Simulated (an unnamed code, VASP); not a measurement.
Cr in VASP and in the unnamed code

```
Cr
1.0
    -1.39425    1.39425    1.39425
     1.39425   -1.39425    1.39425
     1.39425    1.39425   -1.39425
Cr
1
Direct
  0.00000 0.00000 0.00000
```

Alike in both runs: task single point; functional LDA; k mesh 26 × 26 × 26; occupations fermi-dirac, width 0.1 eV; no spin polarisation.

|  | VASP | unnamed code |
| --- | --- | --- |
| version | VASP 6.6.1 | unnamed code |
| potentials or method | VASP PAW LDA potentials, release 64 (Cr_pv) | plane waves (420 eV) with PAW, scalar-relativistic |
| plane-wave cutoff (eV) | 520 | 420 |
| valence electrons in the cell | 12 | 14 |

The unnamed code gave:

- pressure (GPa): 0.1

Task: Which values does VASP return?

Result: Pressure (GPa): 0.2.

The two sets of potentials don't hold the same shells in valence. The unnamed code warned: «pseudo_functional_mismatch».

Caveats: the run has no spin polarisation. Spin polarisation is off, so any magnetic state and its effect on volume and gap are missing.
